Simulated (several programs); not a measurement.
## Many methods on one cell: LuBi (zincblende)

Zincblende LuBi, relaxed with r2SCAN in the unnamed code, was computed with several methods. It is cubic, F-43m (No. 216); a = 6.925 Å in the conventional setting, 41.51 Å³ an atom. Lu has 4 Bi at 3.00 Å; Bi has 4 Lu at 3.00 Å. No spin polarisation and no zero-point or thermal motion; the cell was built from a prototype and may be hypothetical.

```yaml
crystal:
  lattice:
    - [0.00000, 3.46236, 3.46236]
    - [3.46236, 0.00000, 3.46236]
    - [3.46236, 3.46236, 0.00000]
  atoms:
    - { symbol: Lu, position: [0.00000, 0.00000, 0.00000] }
    - { symbol: Bi, position: [0.25000, 0.25000, 0.25000] }
```

Gaps and times are for a single point on this cell; volume and bulk modulus come from each method's own relaxation or energy curve at fixed shape. Times are rough, from shared hosts (Arm Neoverse V1; Arm Neoverse V2), and each method has its own mesh and cell size. GFN1-xTB (tblite), GFN2-xTB (tblite) treat a cluster of cells at its zone centre, which samples few k points: where these miss a band edge, the gap comes out too large for that reason alone. Gaps from k meshes are read at a limited set of points (mesh, symmetry points, PBE's band edges), so each method's own least gap may be somewhat smaller. xTB and the PM methods were fitted mostly to molecules, and can miss a solid's gap by electronvolts. Times of the plane-wave ladder aren't listed, since it ran on unlike processors and cards. d marks a direct gap, i an indirect one (no mark: not told apart), a dash a value that wasn't computed or didn't pass its checks.

```
                              method              kind  gap (eV)  own volume (Å³/atom)  bulk modulus (GPa)  atoms computed  processor time
                              PBEsol         semilocal         –                 40.61                   –               2               –
light PBE (260 eV and a coarse mesh)  light plane-wave    1.46 d                     –                   –               2           1.3 s
                   GFN1-xTB (tblite)     tight binding      0.80                 42.37                  35         cluster               –
                   GFN2-xTB (tblite)     tight binding      0.62                     –                   –         cluster               –
                                 LDA         semilocal    1.43 d                 39.15                   –               2               –
                                 PBE         semilocal    1.50 d                 42.57                  34               2               –
                              r2SCAN         semilocal    1.81 d                 41.51                  38               2               –
                             PBE+SOC         semilocal    1.16 d                     –                   –               2               –
                               HSE06            hybrid    2.14 d                 42.15                   –               2               –
                                PBE0            hybrid    2.80 d                     –                   –               2               –
                             r2SCANh            hybrid    2.29 d                     –                   –               2               –
                        Hartree-Fock    exact exchange    7.00 i                     –                   –               2               –
                            DDH-PBE0            hybrid    2.10 d                     –                   –               2               –
                           HSE06+SOC            hybrid    1.76 d                     –                   –               2               –
```

Against HSE06 (2.14 eV) and with closed or daggered gaps left aside, the nearest gap at the points sampled is that of DDH-PBE0 (-0.04 eV) and the farthest that of Hartree-Fock (+4.86 eV). HSE06 is only a yardstick of convenience, and nearness to it can be luck.

Volumes against r2SCAN's: PBEsol -2.2 %, GFN1-xTB (tblite) +2.1 %, LDA -5.7 %, PBE +2.6 %, HSE06 +1.6 %.

Runs without a result: GLLB-SC (GPAW) (single point), PBE/single zeta (GPAW) (single point), PM7 (MOPAC) (single point).

Only the rows marked +SOC include spin-orbit coupling.
